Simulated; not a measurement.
Level of theory: DFT PBE, scalar-relativistic, plane waves, PAW. Each cell gets a short relaxation within its symmetry: 420 eV, a coarse mesh through Γ, smearing of 0.15 eV, at most 16 steps to 0.08 eV/Å and 0.8 GPa. Magnetic atoms start with parallel moments. Energies are free energies per atom, good to about 0.1 eV/atom between metallic cells, end volumes are rough, and groups of ends are read at 0.1 Å.

Two unrelaxed guesses for Li2NiCl4:

A.

Space group P6/mmm (No. 191). a = 4.870 Å, b = 4.870 Å, c = 7.520 Å, α = 90.00°, β = 90.00°, γ = 120.00°
```csv
atom,site,symmetry,x,y,z
Li,2d,-6m2,0.3333,0.6667,0.5000
Ni,1a,6/mmm,0.0000,0.0000,0.0000
Cl,2e,6mm,0.0000,0.0000,0.3548
Cl,2c,-6m2,0.3333,0.6667,0.0000
```

B.

Space group Cmmm (No. 65). a = 7.300 Å, b = 10.500 Å, c = 3.670 Å, α = 90.00°, β = 90.00°, γ = 90.00°
| atom | site | symmetry | x | y | z |
| --- | --- | --- | --- | --- | --- |
| Li | 4f | ..2/m | 0.2500 | 0.7500 | 0.5000 |
| Ni | 2a | mmm | 0.0000 | 0.0000 | 0.0000 |
| Cl | 4i | m2m | 0.5000 | 0.2630 | 0.0000 |
| Cl | 4h | 2mm | 0.2370 | 0.0000 | 0.5000 |

Problem. Does the order of the two change on relaxation?

Solution. As given, B is lower by 1.12 eV/atom. Relaxed, B is lower by 0.78 eV/atom, so the order holds. A goes from P6/mmm at 22.1 Å³/atom to P6/mmm at 21.0 Å³/atom and gains 0.35 eV/atom. B goes from Cmmm at 20.1 Å³/atom to Cmmm at 19.2 Å³/atom and gains 0.02 eV/atom. The closest pair in A goes from Cl–Cl at 2.18 Å to Ni–Cl at 2.26 Å. The closest pair in B goes from Ni–Cl at 2.49 Å to Ni–Cl at 2.41 Å. At the end: counting Cl atoms around Li and Ni (those within 1.25 times the shortest such distance or 1.15 times the sum of covalent radii, 1.27 where that leaves under three; a plus sign parts nearer from farther groups; the shortest distance is added where it exceeds 1.18 times the sum of covalent radii), A has Li 6+2 from 3.1 Å, Ni 2+6 and B has Li 6, Ni 6.

No Hubbard U is applied to the 3d shell of Ni. Other magnetic orders may lie lower.

Timing: of two of the runs behind this (PBE cell relaxation; inputs of 7 atoms), the shorter took 13 s of wall time and the longer 23 s, on one thread of Intel Xeon 6975P-C (Granite Rapids). Launch command: `dft run input.yaml --threads 1 --pin off --max-ram 2560MiB --backend cpu --events-out ev --progress --plain --runs-dir out`. The hosts were shared, and the program was a development build.
